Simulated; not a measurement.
Input and command of a plane-wave DFT calculation:

```yaml
crystal:
  lattice:
    - [0.0, 2.6967519842, 2.6967519842]
    - [2.6967519842, 0.0, 2.6967519842]
    - [2.6967519842, 2.6967519842, 0.0]
  atoms:
    - { symbol: Co, position: [0.5, 0.5, 0.5], spin: 1.84 }
    - { symbol: Co, position: [0.25, 0.25, 0.25], spin: 1.62 }
    - { symbol: Co, position: [0.75, 0.75, 0.75], spin: 1.62 }
    - { symbol: C, position: [0.0, 0.0, 0.0], spin: 0.12 }
basis:
  ecutwfc: 420
kpoints:
  mp_grid: { grid: [6, 6, 6] }
hamiltonian:
  xc: pbe
scf:
  occupations: { method: gaussian, width: 0.1 }
  lower_state_search: "off"
output:
  forces: true
  stress: true
  eigenvalues: true
  populations: true
magnetization:
  spin_polarized: true
relax:
  adjacent_minimum: "off"
  f_tol: 0.04
  max_steps: 70
  cell: { stress_tol: 0.4 }
```

```bash
dft run input.yaml --threads 1 --pin off --max-ram 2560MiB --backend cpu --events-out ev --progress --plain --runs-dir out
```

Processor: Arm Neoverse V1, 1 thread, on a host shared with other jobs.

Estimate time, memory and problem size.

About 20 s on 1 thread of Arm Neoverse V1, on a shared host, peak memory 0.32 GiB. It solves 37 bands at 16 k points (the mesh reduced by the symmetry that the task leaves, which can be less than the crystal's) with about 725 plane waves (on the last cell), in 50 SCF iterations over 4 ionic steps.
